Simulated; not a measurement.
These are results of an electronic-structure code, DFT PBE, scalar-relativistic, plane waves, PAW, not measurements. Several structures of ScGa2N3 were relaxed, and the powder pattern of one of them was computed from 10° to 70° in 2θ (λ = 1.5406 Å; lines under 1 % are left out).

Cu Kα1 powder pattern (kinematic, no thermal factors).
```tsv
2θ (°)	relative intensity
13.83	11
29.38	5
35.56	100
40.77	79
42.34	35
43.25	3
45.77	3
59.03	24
60.23	44
60.94	1
67.29	1
```

Question: Which structure gives it?
A.

```cif
data_structure
_symmetry_space_group_name_H-M 'P-3m1'
_symmetry_Int_Tables_number 164
_cell_length_a 3.0983
_cell_length_b 3.0983
_cell_length_c 7.4532
_cell_angle_alpha 90.000
_cell_angle_beta 90.000
_cell_angle_gamma 120.000
_cell_volume 61.96
loop_
_atom_site_label
_atom_site_type_symbol
_atom_site_symmetry_multiplicity
_atom_site_Wyckoff_symbol
_atom_site_fract_x
_atom_site_fract_y
_atom_site_fract_z
_atom_site_occupancy
Sc1 Sc 1 a 0.00000 0.00000 0.00000 1
Ga1 Ga 2 d 0.33333 0.66667 0.66502 1
N1 N 2 d 0.66667 0.33333 0.82586 1
N2 N 1 b 0.00000 0.00000 0.50000 1
```

B.

```cif
data_structure
_symmetry_space_group_name_H-M 'I4/mmm'
_symmetry_Int_Tables_number 139
_cell_length_a 3.1273
_cell_length_b 3.1273
_cell_length_c 12.7982
_cell_angle_alpha 90.000
_cell_angle_beta 90.000
_cell_angle_gamma 90.000
_cell_volume 125.17
loop_
_atom_site_label
_atom_site_type_symbol
_atom_site_symmetry_multiplicity
_atom_site_Wyckoff_symbol
_atom_site_fract_x
_atom_site_fract_y
_atom_site_fract_z
_atom_site_occupancy
Sc1 Sc 2 a 0.00000 0.00000 0.00000 1
Ga1 Ga 4 e 0.50000 0.50000 0.16925 1
N1 N 4 e 0.50000 0.50000 0.32783 1
N2 N 2 b 0.50000 0.50000 0.00000 1
```

C.

```cif
data_structure
_symmetry_space_group_name_H-M 'I-4m2'
_symmetry_Int_Tables_number 119
_cell_length_a 3.3002
_cell_length_b 3.3002
_cell_length_c 13.9923
_cell_angle_alpha 90.000
_cell_angle_beta 90.000
_cell_angle_gamma 90.000
_cell_volume 152.40
loop_
_atom_site_label
_atom_site_type_symbol
_atom_site_symmetry_multiplicity
_atom_site_Wyckoff_symbol
_atom_site_fract_x
_atom_site_fract_y
_atom_site_fract_z
_atom_site_occupancy
Sc1 Sc 2 b 0.50000 0.50000 0.00000 1
Ga1 Ga 4 e 0.50000 0.50000 0.32940 1
N1 N 4 f 0.50000 0.00000 0.40928 1
N2 N 2 c 0.00000 0.50000 0.25000 1
```

Answer: B. Its strongest line, at 2θ = 35.56°, has d = λ/(2 sin θ) = 2.522 Å and is the (1 0 3) reflection of the conventional I4/mmm cell with a = 3.127 Å, c = 12.798 Å. The others have their strongest lines at 41.4° (A); 33.2° (C).

The cells needn't be stable.
